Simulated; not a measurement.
A plane-wave run on NbPO$_{4}$

Input file of the program:

```yaml
crystal:
  lattice:
    - [4.58142196, 0.0, 0.0]
    - [0.0, 6.62804, 0.0]
    - [-0.48522699, 0.0, 4.39512293]
  atoms:
    - { symbol: Nb, position: [0.144, 0.0, 0.175] }
    - { symbol: Nb, position: [0.856, 0.5, 0.825] }
    - { symbol: P, position: [0.31, 0.5, 0.325] }
    - { symbol: P, position: [0.69, 0.0, 0.675] }
    - { symbol: O, position: [0.22, 0.332, 0.125] }
    - { symbol: O, position: [0.78, 0.832, 0.875] }
    - { symbol: O, position: [0.108, 0.668, 0.257] }
    - { symbol: O, position: [0.892, 0.168, 0.743] }
    - { symbol: O, position: [0.607, 0.561, 0.278] }
    - { symbol: O, position: [0.393, 0.061, 0.722] }
    - { symbol: O, position: [0.3, 0.439, 0.64] }
    - { symbol: O, position: [0.7, 0.939, 0.36] }
  symmetry: { tolerance: 0.0003 }
kpoints:
  mp_grid: { grid: [5, 4, 6], shift: [0, 0, 0] }
  band_path:
    path:
      - [0.0, 0.0, 0.0]
      - [0.0, -0.5, 0.0]
      - [0.5, -0.5, 0.0]
      - [0.5, 0.0, 0.0]
      - [0.0, 0.0, 0.0]
      - [0.5, 0.0, -0.5]
      - [0.5, -0.5, -0.5]
      - [0.0, -0.5, 0.0]
      - [0.0, -0.5, -0.5]
      - [0.0, 0.0, -0.5]
      - [0.0, 0.0, 0.0]
    npoints: 6
magnetization:
  spin_polarized: false
scf:
  occupations: { method: fermi_dirac, width: 0.02 }
  lower_state_search: "off"
  max_iter: 200
hamiltonian:
  pseudopotentials: { kind: paw }
  xc: r2scan
  hubbard:
    projectors: all-electron-ortho-atomic
    sites: [{ species: Nb, l: d, u_eff: 1.35 }]
basis:
  ecutwfc: 500
  fft_grid_basis: typed
output:
  forces: true
  stress: true
  eigenvalues: true
  bader: true
  populations: true
  elf: true
  write_potential: true
  volumetric_format: npy
  dos:
    e_range: [-12, 8]
    de: 0.05
    projected: { site_lists: { Nb: [Nb], O: [O], P: [P] } }
checkpoint:
  read: saved_state
```

The saved state is an earlier solution for the same cell, perhaps on another mesh. 

Excerpt of what it printed:

```
SCF iter   1: F=-15191.7610 eV  Δρ=6.56e-3  dr2=3.76e-3  dr2_τ=1.61e-2
SCF iter   2: F=-15191.7657 eV  Δρ=3.47e-3  dr2=1.06e-3  dr2_τ=3.30e-3
SCF iter   3: F=-15191.7662 eV  Δρ=3.86e-4  dr2=1.12e-4  dr2_τ=3.64e-5
SCF iter   4: F=-15191.7663 eV  Δρ=9.59e-5  dr2=6.73e-6  dr2_τ=1.76e-6
SCF iter   5: F=-15191.7663 eV  Δρ=5.70e-5  dr2=2.43e-6  dr2_τ=1.89e-7
SCF iter   6: F=-15191.7663 eV  Δρ=3.91e-5  dr2=1.08e-6  dr2_τ=1.21e-7
SCF iter   7: F=-15191.7663 eV  Δρ=2.14e-5  dr2=3.76e-7  dr2_τ=4.15e-8
SCF iter   8: F=-15191.7663 eV  Δρ=1.53e-5  dr2=2.09e-7  dr2_τ=2.96e-8
SCF iter   9: F=-15191.7663 eV  Δρ=3.24e-6  dr2=7.80e-9  dr2_τ=9.34e-10
Free energy (F): -15191.7663 eV
Harris-Foulkes:  -15191.7663 eV  (|F-HF|=3.59e-9)
Internal energy: -15191.7663 eV  (E = F + TS)
E sigma→0 (E₀):  -15191.7663 eV
Entropy (-TS):    0.0000 eV (-0.000 meV/atom)
Fermi energy:    11.0103 eV
--- Per-component energies (eV) ---
  E_band       = -426.0926
  E_kinetic    = 2390.3671
  E_local      = -4981.8978  (includes V_loc(G=0)·N_el)
  E_nonlocal   = 687.8304
  E_hartree    = 1691.5930
  E_xc         = -1050.9025
  E_vxc        = -1458.7083  (∫ρ·V_xc dr)
  E_hubbard    = 1.6309  (on-site DFT+U / exact-exchange correction)
  E_vhub       = -1.1601  (the Hubbard potential's part of the band-sum identity)
  E_paw        = -8619.8457  (= ΣΔE_a)
  E_vpaw       = -536.1671  (= ΣTr[D̂ρ^β])
  E_aug_tail   = 0.0083  (compensation charges beyond the density's cutoff)
  E_vtau       = 90.4514  (kinetic-family band-sum trace: ∫τ·v_τ [+ j·A + Jᵃ·Aᵃ] dr)
  E_ewald      = -5309.7279
  E_core_change = -0.8221  (= ΣΔE_core)
  E_smearing   =  0.0000  (= −TS)
--- Forces (eV/Å), atoms counted from 1 ---
  atom   1  Nb     0.0900    -0.2227    -0.8967
  atom   2  Nb    -0.0900    -0.2227     0.8967
  atom   3  P      1.5297     0.3556     0.9351
  atom   4  P     -1.5297     0.3556    -0.9351
  atom   5  O     -2.6971    -3.6576    -2.0950
  atom   6  O      2.6971    -3.6576     2.0950
  atom   7  O     -2.0134     3.4147    -2.1356
  atom   8  O      2.0134     3.4147     2.1356
  atom   9  O      5.1494    -0.3063     0.1172
  atom  10  O     -5.1494    -0.3063    -0.1172
  atom  11  O     -0.0211     0.4163     4.6095
  atom  12  O      0.0211     0.4163    -4.6095
--- Stress (GPa, compression-positive) ---
       19.4891       0.0000       0.4134
        0.0000      20.5651       0.0000
        0.4134       0.0000      22.4219
  P = ⅓ Tr σ = 20.8253 GPa (208.253 kbar)
```

Origin: a known structure type with other elements, at an estimated volume, so it need not be a known compound. Caveats: a Hubbard term without moments, so a magnetic state may lie lower; atoms or cell far from equilibrium.

Cost: the run behind this (12 atoms in its input) took 4.8 min of wall time on one thread (processor not recorded). The program was a development build.
